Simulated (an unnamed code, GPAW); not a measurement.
# Geometry or basis: what sets the conductance of heptane-1,7-dithiol between two Pt chains, part 3 of 4

Wanted: T(E) of heptane-1,7-dithiol between two Pt chains at a relaxed geometry in two programs, beside the unrelaxed structure.

GPAW 26.7.0 and the unnamed code; unnamed-code plane waves; relaxation of the junction with the lead ends held (the session's first sound run).

So far, transmission at the Fermi level (one spin): step 3 (plane-wave reference (PBE)) 0.00494.

## Step 4: GPAW, dzp

Localised orbitals split the wire into layers that couple to their neighbours alone, which is what the Green's function method needs; double zeta with polarisation is the usual level for numbers.

This step: GPAW LCAO, PAW setups; Landauer transmission from Green's functions with principal layers (ASE), zero bias (GPAW 26.7.0).

run.py reads:

```python
import json
import numpy as np
from ase import Atoms
from ase.transport.calculators import TransportCalculator
from gpaw import GPAW, FermiDirac
from gpaw.lcao.tools import get_lcao_hamiltonian
from scipy.linalg import eigh

# The junction with lead layers at both ends, along the third cell vector
device = Atoms(
    ['Pt', 'Pt', 'Pt', 'Pt', 'Pt', 'Pt', 'Pt', 'Pt', 'S', 'H', 'C', 'H', 'H', 'C', 'H', 'H', 'C', 'H', 'H', 'C', 'H', 'H', 'C', 'H', 'H', 'C', 'H', 'H', 'C', 'H', 'S', 'Pt', 'Pt', 'Pt', 'Pt', 'Pt', 'Pt', 'Pt', 'Pt'],
    positions=[
        [5.41878, 5.99799, 1.20000],
        [5.41878, 5.99799, 3.60000],
        [5.41878, 5.99799, 6.00000],
        [5.41878, 5.99799, 8.40000],
        [5.41878, 5.99799, 10.80000],
        [5.41878, 5.99799, 13.20000],
        [4.29363, 4.82494, 14.93269],
        [4.37360, 5.82764, 17.10743],
        [3.42117, 5.46937, 18.98573],
        [5.38909, 4.18496, 19.65992],
        [4.42953, 4.42682, 20.12852],
        [3.86191, 3.49680, 20.27844],
        [5.30292, 6.02263, 21.28529],
        [4.60680, 5.18583, 21.45004],
        [3.64643, 5.64069, 21.74439],
        [6.01018, 3.75556, 22.29599],
        [5.10656, 4.30569, 22.60589],
        [4.34535, 3.54273, 22.83869],
        [6.26982, 5.79791, 23.64491],
        [5.41581, 5.13385, 23.85928],
        [4.56356, 5.80048, 24.07255],
        [6.48270, 3.54223, 24.88282],
        [5.72284, 4.30699, 25.11408],
        [4.81800, 3.75914, 25.42435],
        [7.18511, 5.64044, 25.97455],
        [6.22358, 5.18799, 26.26882],
        [5.52896, 6.02648, 26.43157],
        [6.96464, 3.49976, 27.44404],
        [6.39832, 4.43088, 27.59174],
        [5.43797, 4.19132, 28.05995],
        [7.40713, 5.47411, 28.73341],
        [6.45717, 5.82957, 30.61352],
        [6.53951, 4.82464, 32.78732],
        [5.41878, 5.99799, 34.52247],
        [5.41878, 5.99799, 36.92247],
        [5.41878, 5.99799, 39.32247],
        [5.41878, 5.99799, 41.72247],
        [5.41878, 5.99799, 44.12247],
        [5.41878, 5.99799, 46.52247]],
    cell=[[10.83756, 0.0, 0.0], [0.0, 11.99597, 0.0], [0.0, 0.0, 47.72247]],
    pbc=True)

# One principal layer of the lead: the first 5 atoms of the device
lead = Atoms(
    ['Pt', 'Pt', 'Pt', 'Pt', 'Pt'],
    positions=[
        [5.41878, 5.99799, 1.20000],
        [5.41878, 5.99799, 3.60000],
        [5.41878, 5.99799, 6.00000],
        [5.41878, 5.99799, 8.40000],
        [5.41878, 5.99799, 10.80000]],
    cell=[[10.83756, 0.0, 0.0], [0.0, 11.99597, 0.0], [0.0, 0.0, 12.0]],
    pbc=True)

settings = dict(mode='lcao', basis='dzp', xc='PBE', h=0.2,
                occupations=FermiDirac(0.1), maxiter=250,
                mixer=dict(beta=0.1, nmaxold=8, weight=100.0),
                convergence=dict(density=0.0001))
energies = np.arange(-2, 2 + 1e-9, 0.025)
eta = 0.0001
n1, n2 = 1, 1
# k and -k transmit alike, so half of the mesh across the current serves
mesh = [(i, j) for i in range(n1) for j in range(n2) if (i, j) <= (-i % n1, -j % n2)]
weights = np.array([1 if (i, j) == (-i % n1, -j % n2) else 2 for i, j in mesh]) / (n1 * n2)

# [... helper functions left out ...]
fermi_lead = ground_state(lead, (1, 1, 10), 'lead.txt')
fermi_device = ground_state(device, (1, 1, 2), 'device.txt')
# [... loop over the mesh left out, but for ...]
        # Shift the lead onto the potential of the device's first layer
        shift = ((H[:, 0, 0] - H0[:, 0, 0]) / S0[0, 0]).real.mean()
# [...]
kT = 8.617333e-5 * 300
bias = [0.1, 0.2, 0.5, 1.0, 1.5, 2.0]
# [... integrals and printing left out ...]
```

Command:

```
$ OMP_NUM_THREADS=1 OPENBLAS_NUM_THREADS=1 python run.py
```

The log of the run:

```text
basis functions: device 619, principal layer 135
Fermi level: lead -5.0431 eV, device -4.5785 eV; lead shifted by -0.0140 eV
largest coupling past the next layer 8.09e-06 eV, largest misfit of the first layer 0.127 eV
  E-E_F (eV)   T (one spin)  [channel counts left out]
    -2.000    5.7626e-03
    -1.975    4.9651e-03
    -1.950    4.2657e-03
    -1.925    3.6411e-03
    -1.900    3.0738e-03
    -1.875    2.5560e-03
    -1.850    2.0909e-03
    -1.825    1.6905e-03
    -1.800    1.3676e-03
    -1.775    1.1280e-03
    -1.750    9.6979e-04
    -1.725    8.9067e-04
    -1.700    9.0512e-04
    -1.675    1.0962e-03
    -1.650    1.9575e-03
    -1.625    1.1684e-02
[...]
1.825    3.0656e-05
     1.850    2.8593e-05
     1.875    2.6715e-05
     1.900    2.4999e-05
     1.925    2.3429e-05
     1.950    2.1987e-05
     1.975    2.0660e-05
     2.000    1.9434e-05
conductance at 300 K: 0.005331 G0 a cell; thermopower -6.809 uV/K
current from the zero-bias T(E) at 0.1 V: 0.04177 uA
current from the zero-bias T(E) at 0.2 V: 0.086123 uA
current from the zero-bias T(E) at 0.5 V: 0.21896 uA
current from the zero-bias T(E) at 1.0 V: 0.43204 uA
current from the zero-bias T(E) at 1.5 V: 0.56278 uA
current from the zero-bias T(E) at 2.0 V: 0.69396 uA
```

Numbers from this step:

```
conductance                                    : 0.005331 G₀
thermopower                                    : -6.809 μV/K
largest coupling past the next principal layer : 8.09e-6 eV
largest misfit of the first principal layer    : 0.1275 eV
shift that aligns the lead                     : -0.01403 eV
basis functions of the junction                : 619
basis functions of a principal layer           : 135
transmission at the Fermi level (one spin)     : 0.005165
```

One spin. Transmission, zone mean against energy, zero at the Fermi level:

```tsv
energy (eV)	transmission, zone mean
-2.000	0.00576
-1.900	0.00307
-1.800	0.00137
-1.700	9.1e-4
-1.600	0.0556
-1.500	0.00139
-1.400	5.6e-5
-1.300	3.4e-4
-1.200	0.00247
-1.100	0.189
-1.000	0.00762
-0.900	0.00463
-0.800	0.00418
-0.700	0.00517
-0.600	0.00608
-0.500	0.00774
-0.400	0.00711
-0.300	0.00547
-0.200	0.00339
-0.100	0.00557
0.000	0.00517
0.100	0.00638
0.200	0.00715
0.300	0.00797
0.400	0.00384
0.500	0.00149
0.600	7.1e-4
0.700	3.7e-4
0.800	7.1e-4
0.900	8.2e-4
1.000	7.1e-4
1.100	5.1e-4
1.200	3.4e-4
1.300	2.1e-4
1.400	1.4e-4
1.500	9.1e-5
1.600	6.3e-5
1.700	4.5e-5
1.800	3.3e-5
1.900	2.5e-5
2.000	1.9e-5
```

Not self-consistent under bias; the bias window is split evenly. Table of current through one cell, from the zero-bias transmission by bias:

```tsv
bias (V)	current through one cell, from the zero-bias transmission (μA)
0.100	0.0418
0.200	0.0861
0.500	0.219
1.000	0.432
1.500	0.563
2.000	0.694
```

The transmission of the three most open eigenchannels by energy, zero at the Fermi level:

```tsv
energy (eV)	channel 1	channel 2	channel 3
-2.000	0.00576	3.9e-6	1.6e-8
-1.900	0.00307	2.5e-6	6.5e-8
-1.800	0.00137	6.3e-7	5.7e-7
-1.700	9.0e-4	2.4e-6	1.9e-7
-1.600	0.0556	6.8e-7	5.9e-7
-1.500	0.00139	8.3e-7	1.6e-7
-1.400	4.9e-5	6.9e-6	8.7e-8
-1.300	3.4e-4	1.1e-7	7.7e-9
-1.200	0.00247	3.8e-7	1.6e-7
-1.100	0.189	3.3e-7	2.4e-7
-1.000	0.00762	6.6e-7	4.7e-7
-0.900	0.00462	1.4e-6	9.7e-7
-0.800	0.00417	2.3e-6	8.8e-7
-0.700	0.00517	4.0e-6	8.5e-7
-0.600	0.00608	5.1e-6	7.0e-7
-0.500	0.00773	6.7e-6	1.0e-6
-0.400	0.00710	4.1e-6	1.2e-6
-0.300	0.00546	3.0e-6	1.4e-6
-0.200	0.00338	2.9e-6	2.0e-7
-0.100	0.00557	3.3e-6	8.3e-10
0.000	0.00517	3.3e-7	5.0e-11
0.100	0.00638	6.2e-8	3.5e-12
0.200	0.00715	1.9e-8	0
0.300	0.00797	7.4e-9	0
0.400	0.00384	3.4e-9	0
0.500	0.00149	1.8e-9	0
0.600	7.1e-4	1.0e-9	0
0.700	3.7e-4	2.1e-10	0
0.800	7.1e-4	0	0
0.900	8.2e-4	0	0
1.000	7.1e-4	0	0
1.100	5.1e-4	0	0
1.200	3.4e-4	0	0
1.300	2.1e-4	0	0
1.400	1.4e-4	0	0
1.500	9.1e-5	0	0
1.600	6.3e-5	0	0
1.700	4.5e-5	0	0
1.800	3.3e-5	0	0
1.900	2.5e-5	0	0
2.000	1.9e-5	0	0
```

At the Fermi level T is 0.00517 against 0.00494 in plane waves. Couplings past the next layer reach 8.1e-6 eV, small enough to drop; the matrix elements of the cell's first layer differ from the bulk lead's by up to 0.13 eV. That layer keeps its own values in the calculation, and only beyond it is the lead taken as perfect. The Fermi levels of lead and junction count from different zeros of potential, one for each periodic cell; with both set to zero, the small remaining shift is what aligns them. Without spin-orbit coupling, which is large for these atoms, channel counts and T are those of the scalar-relativistic bands. By hand: G = 0.005331 × 77.48 μS = 0.413 μS, a resistance of 2421 kΩ; at 0.1 V a linear junction would pass 0.0413 μA, and the integral over the bias window gives 0.0418 μA. Mott's formula, S = -(π²/3)(k_B²T/e) d ln T/dE, has the prefactor 7.33 μV/K·eV at 300 K; T = 0.005036 at -0.025 eV and 0.005377 at 0.025 eV give a slope of 1.31 per eV and S = -9.59 μV/K, beside -6.81 μV/K from the thermal integral, which interpolates the same grid.

## Step 5: Single-zeta polarised basis

One radial function a shell plus polarisation makes the matrices smaller; the question is what that costs.

run.py, as its differences from that of step 4:

```diff
@@ -66,3 +66,3 @@
 
-settings = dict(mode='lcao', basis='dzp', xc='PBE', h=0.2,
+settings = dict(mode='lcao', basis='szp(dzp)', xc='PBE', h=0.2,
                 occupations=FermiDirac(0.1), maxiter=250,
```

The log of the run:

```text
basis functions: device 377, principal layer 75
Fermi level: lead -5.1715 eV, device -4.8134 eV; lead shifted by -0.0150 eV
largest coupling past the next layer 8.13e-06 eV, largest misfit of the first layer 0.129 eV
  E-E_F (eV)   T (one spin)  [channel counts left out]
    -2.000    1.0342e-03
    -1.975    9.3575e-04
    -1.950    8.4596e-04
[...]
1.975    2.5316e-05
     2.000    2.4154e-05
conductance at 300 K: 0.0027449 G0 a cell; thermopower -20.88 uV/K
current from the zero-bias T(E) at 0.1 V: 0.021348 uA
current from the zero-bias T(E) at 0.2 V: 0.043136 uA
current from the zero-bias T(E) at 0.5 V: 0.10733 uA
current from the zero-bias T(E) at 1.0 V: 0.20064 uA
current from the zero-bias T(E) at 1.5 V: 0.24878 uA
current from the zero-bias T(E) at 2.0 V: 0.28598 uA
```

This step gave:

- conductance: 0.002745 G₀
- thermopower: -20.88 μV/K
- largest coupling past the next principal layer: 8.13e-6 eV
- largest misfit of the first principal layer: 0.1286 eV
- shift that aligns the lead: -0.01503 eV
- basis functions of the junction: 377
- basis functions of a principal layer: 75
- transmission at the Fermi level (one spin): 0.002716

One spin. Transmission, zone mean against energy, zero at the Fermi level:

```tsv
energy (eV)	transmission, zone mean
-2.000	0.00103
-1.800	3.8e-4
-1.600	5.1e-4
-1.525	0.0119
-1.400	8.4e-5
-1.200	0.00167
-1.100	0.0681
-1.000	0.00138
-0.800	0.00132
-0.600	0.00215
-0.400	0.00279
-0.200	0.00132
0.000	0.00272
0.200	0.00401
0.400	0.00161
0.600	3.1e-4
0.800	4.2e-4
1.000	4.4e-4
1.200	2.6e-4
1.400	1.3e-4
1.600	6.4e-5
1.800	3.7e-5
2.000	2.4e-5
```

The conductance, 0.00274 G₀, lies 49 % below that of the dzp run.

## Step 6: Minimal basis

The minimal basis is the cheapest rung: no second zeta and no polarisation.

run.py, as its differences from that of step 5:

```diff
@@ -66,3 +66,3 @@
 
-settings = dict(mode='lcao', basis='szp(dzp)', xc='PBE', h=0.2,
+settings = dict(mode='lcao', basis='sz(dzp)', xc='PBE', h=0.2,
                 occupations=FermiDirac(0.1), maxiter=250,
```

The log of the run:

```text
basis functions: device 242, principal layer 60
Fermi level: lead -5.1957 eV, device -4.8712 eV; lead shifted by -0.0123 eV
largest coupling past the next layer 8.11e-06 eV, largest misfit of the first layer 0.120 eV
  E-E_F (eV)   T (one spin)  [channel counts left out]
    -2.000    4.8696e-04
    -1.975    4.3626e-04
    -1.950    3.8716e-04
[...]
1.975    1.9305e-05
     2.000    1.8538e-05
conductance at 300 K: 0.00181 G0 a cell; thermopower -10.5 uV/K
current from the zero-bias T(E) at 0.1 V: 0.014152 uA
current from the zero-bias T(E) at 0.2 V: 0.028962 uA
current from the zero-bias T(E) at 0.5 V: 0.071335 uA
current from the zero-bias T(E) at 1.0 V: 0.13118 uA
current from the zero-bias T(E) at 1.5 V: 0.16373 uA
current from the zero-bias T(E) at 2.0 V: 0.20691 uA
```

This step gave:

```yaml
conductance: 0.001810 G₀
thermopower: -10.50 μV/K
largest_coupling_past_the_next_principal_layer: 8.11e-6 eV
largest_misfit_of_the_first_principal_layer: 0.1196 eV
shift_that_aligns_the_lead: -0.01230 eV
basis_functions_of_the_junction: 242
basis_functions_of_a_principal_layer: 60
transmission_at_the_fermi_level_one_spin: 0.001762
```

The conductance, 0.00181 G₀, lies 66 % below that of the dzp run.

## Step 7: revPBE in the dzp basis: xc = "revPBE"

Back in the dzp basis, the functional changes from PBE to revPBE, to set the spread between functionals beside that between bases.

run.py, as its differences from that of step 6:

```diff
@@ -66,3 +66,3 @@
 
-settings = dict(mode='lcao', basis='sz(dzp)', xc='PBE', h=0.2,
+settings = dict(mode='lcao', basis='dzp', xc='revPBE', h=0.2,
                 occupations=FermiDirac(0.1), maxiter=250,
```

The log of the run:

```text
basis functions: device 619, principal layer 135
Fermi level: lead -4.9452 eV, device -4.4879 eV; lead shifted by -0.0135 eV
largest coupling past the next layer 8.03e-06 eV, largest misfit of the first layer 0.124 eV
  E-E_F (eV)   T (one spin)  [channel counts left out]
    -2.000    5.7876e-03
    -1.975    5.0010e-03
    -1.950    4.3116e-03
[...]
1.975    2.1891e-05
     2.000    2.0575e-05
conductance at 300 K: 0.0051364 G0 a cell; thermopower -6.69 uV/K
current from the zero-bias T(E) at 0.1 V: 0.040258 uA
current from the zero-bias T(E) at 0.2 V: 0.083126 uA
current from the zero-bias T(E) at 0.5 V: 0.21474 uA
current from the zero-bias T(E) at 1.0 V: 0.43163 uA
current from the zero-bias T(E) at 1.5 V: 0.5622 uA
current from the zero-bias T(E) at 2.0 V: 0.68643 uA
```

This step gave:

| Property | Result |
| --- | --- |
| conductance | 0.005136 G₀ |
| thermopower | -6.690 μV/K |
| largest coupling past the next principal layer | 8.03e-6 eV |
| largest misfit of the first principal layer | 0.1243 eV |
| shift that aligns the lead | -0.01346 eV |
| basis functions of the junction | 619 |
| basis functions of a principal layer | 135 |
| transmission at the Fermi level (one spin) | 0.004975 |

The conductance, 0.00514 G₀, lies 3.7 % below that of the dzp run.

(Part 3 of 4 ends here.)

[Logs are printed without paths, hosts, clocks, repeated set-up lines and the standing remarks that a program may print on its own settings, such as how far it seeks lower states.]

[Hosts, paths, dates, database ids (printed as entryN), source tags and the programs' standing remarks are cut or masked in the printed files.]
